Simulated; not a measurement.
Computed with DFT PBE, scalar-relativistic, plane waves, PAW. All cells share a 420 eV cutoff and Γ-centred k meshes spaced about 0.3 Å⁻¹ or finer (0.25 for metals, 2π included). No spin polarisation.

Structures of Si₅As₃, relaxed with PBE:

A.

```
Si As
1.0
     3.75057    0.00000    0.00000
    -1.87528    3.24809    0.00000
     0.00000    0.00000   32.15896
Si As
10 6
Direct
  0.00000 0.00000 0.03634
  0.00000 0.00000 0.96366
  0.00000 0.00000 0.30528
  0.33333 0.66667 0.33124
  0.33333 0.66667 0.40436
  0.00000 0.00000 0.23217
  0.00000 0.00000 0.69472
  0.66667 0.33333 0.66876
  0.66667 0.33333 0.59564
  0.00000 0.00000 0.76783
  0.66667 0.33333 0.93025
  0.33333 0.66667 0.06975
  0.66667 0.33333 0.19859
  0.66667 0.33333 0.43794
  0.33333 0.66667 0.80141
  0.33333 0.66667 0.56206
```

B.

```
Si As
1.0
     6.70926    0.00000    0.00000
    -3.35463    5.81039    0.00000
     0.00000    0.00000    9.14117
Si As
10 6
Cartesian
  1.1225 1.9443 4.9587
  2.2451 0.0000 4.1825
  4.4642 0.0000 4.9587
  2.2321 3.8661 4.1825
  3.3546 1.9368 1.1840
  3.3546 1.9368 7.9572
  -1.1225 1.9443 4.1825
  -2.2321 3.8661 4.9587
  0.0000 3.8736 7.9572
  0.0000 3.8736 1.1840
  1.0231 1.7720 7.3602
  2.0461 0.0000 1.7810
  4.6631 0.0000 7.3602
  2.3316 4.0384 1.7810
  -1.0231 1.7720 1.7810
  -2.3316 4.0384 7.3602
```

C.

```
Si As
1.0
     5.62341    0.00000    0.00000
     0.00000    5.62341    0.00000
     0.00000    0.00000    5.62341
Si As
5 3
Direct
  0.00000 0.00000 0.00000
  0.24217 0.75783 0.75783
  0.75783 0.75783 0.24217
  0.75783 0.24217 0.75783
  0.24217 0.24217 0.24217
  0.50000 0.00000 0.50000
  0.00000 0.50000 0.50000
  0.50000 0.50000 0.00000
```

With PBE the energies per atom relative to A are: B +22 meV, C +300 meV.

Question: What do the differences become with r2SCAN (500 eV) at these PBE geometries?

Answer: The order stays A < B < C.

```
cell  group  coarse PBE screen (meV/atom, to 10)  PBE, fine mesh (meV/atom)  r2SCAN at the PBE cell (meV/atom)  r2SCAN pressure (GPa)  gap PBE (eV)  gap r2SCAN (eV)
   A  P-3m1                                    0                          0                                  0                   -1.6          1.03             1.27
   B  P-31m                                   10                         22                                 22                   -1.8          0.49             0.71
   C  P-43m                                  240                        300                                352                   -1.9          0.00             0.00
```

Energies count from A, gaps are read on the mesh, and pressure is positive in compression.

No dispersion correction is applied, so the spacing and binding between layers, chains or molecules are poorly described (P-3m1), and this can change margins and order among such cells. Kohn–Sham gaps at this level usually fall short of measured ones. In P-43m an odd number of electrons in the primitive cell allows no gap without spin; a larger cell or a magnetic state could open one. With atoms moved at random, A and B came back. C had no clear such test and can be a saddle point.

Wall times, where recorded: r2SCAN single point (3 runs, 8 to 16 atoms), 25 to 76 s each on one thread; PBE cell relaxation (3 runs, 8 to 16 atoms), 57 s to 6.4 min each on one thread; PBE phonon run, 33 min on 3 threads. They ran on Intel Xeon Platinum 8259CL (Skylake/Cascade Lake). Launch command of the longest: `dft run input.yaml --threads 3 --pin off --max-ram 7680MiB --backend cpu --events-out ev --progress --plain --runs-dir out`. This isn't a like-for-like benchmark. The hosts were shared with other jobs. The program was a development build.
